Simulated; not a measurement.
The calculation used DFT PBE, scalar-relativistic, plane waves, PAW. Settings: cutoff 420 eV, Γ-centred meshes spaced at most about 0.3 Å⁻¹, and about 0.25 Å⁻¹ or finer for metals (2π included), Gaussian smearing. No spin polarisation.

These are static total energies at zero pressure.

Two forms of Pd₃PtSe₄ were relaxed alike.

A.

```yaml
crystal:
  lattice:
    - [6.84222, 0.00000, 0.00000]
    - [0.00000, 6.84222, 0.00000]
    - [0.00000, 0.00000, 7.02275]
  atoms:
    - { symbol: Pd, position: [0.25874, 0.53190, 0.50000] }
    - { symbol: Pd, position: [0.74126, 0.46810, 0.50000] }
    - { symbol: Pd, position: [0.53190, 0.74126, 0.00000] }
    - { symbol: Pd, position: [0.46810, 0.25874, 0.00000] }
    - { symbol: Pd, position: [0.00000, 0.00000, 0.75000] }
    - { symbol: Pd, position: [0.00000, 0.00000, 0.25000] }
    - { symbol: Pt, position: [0.00000, 0.50000, 0.00000] }
    - { symbol: Pt, position: [0.50000, 0.00000, 0.50000] }
    - { symbol: Se, position: [0.19236, 0.30887, 0.77236] }
    - { symbol: Se, position: [0.19236, 0.30887, 0.22764] }
    - { symbol: Se, position: [0.80764, 0.69113, 0.22764] }
    - { symbol: Se, position: [0.80764, 0.69113, 0.77236] }
    - { symbol: Se, position: [0.30887, 0.80764, 0.27236] }
    - { symbol: Se, position: [0.30887, 0.80764, 0.72764] }
    - { symbol: Se, position: [0.69113, 0.19236, 0.72764] }
    - { symbol: Se, position: [0.69113, 0.19236, 0.27236] }
```

B.

```yaml
crystal:
  lattice:
    - [6.82657, 0.00000, 0.00000]
    - [0.00000, 6.82657, 0.00000]
    - [0.00000, 0.00000, 7.00962]
  atoms:
    - { symbol: Pd, position: [0.25622, 0.52852, 0.50000] }
    - { symbol: Pd, position: [0.74378, 0.47148, 0.50000] }
    - { symbol: Pd, position: [0.00000, 0.50000, 0.00000] }
    - { symbol: Pd, position: [0.52852, 0.74378, 0.00000] }
    - { symbol: Pd, position: [0.47148, 0.25622, 0.00000] }
    - { symbol: Pd, position: [0.50000, 0.00000, 0.50000] }
    - { symbol: Pt, position: [0.00000, 0.00000, 0.75000] }
    - { symbol: Pt, position: [0.00000, 0.00000, 0.25000] }
    - { symbol: Se, position: [0.19352, 0.30522, 0.77247] }
    - { symbol: Se, position: [0.19352, 0.30522, 0.22753] }
    - { symbol: Se, position: [0.80648, 0.69478, 0.22753] }
    - { symbol: Se, position: [0.80648, 0.69478, 0.77247] }
    - { symbol: Se, position: [0.30522, 0.80648, 0.72753] }
    - { symbol: Se, position: [0.30522, 0.80648, 0.27247] }
    - { symbol: Se, position: [0.69478, 0.19352, 0.72753] }
    - { symbol: Se, position: [0.69478, 0.19352, 0.27247] }
```

Question: Which placement of the atoms is lower in energy, and by how much?

Answer: They are level within the accuracy (4 meV/atom apart, with A the lower in these runs). The two share one framework of sites and differ in which element sits where. A has space group P4_2/m (No. 84), 20.5 Å³/atom and no gap on its mesh; B has space group P4_2/m (No. 84), 20.4 Å³/atom and no gap. Counting Se atoms around Pd and Pt (those within 1.25 times the shortest such distance or 1.15 times the sum of covalent radii), A and B both have Pd 4, Pt 4. Both come from invented guesses.

The k mesh leaves some 4 meV/atom of noise in the energy of each metallic cell. Spin–orbit coupling, which can matter for Pt, is left out.
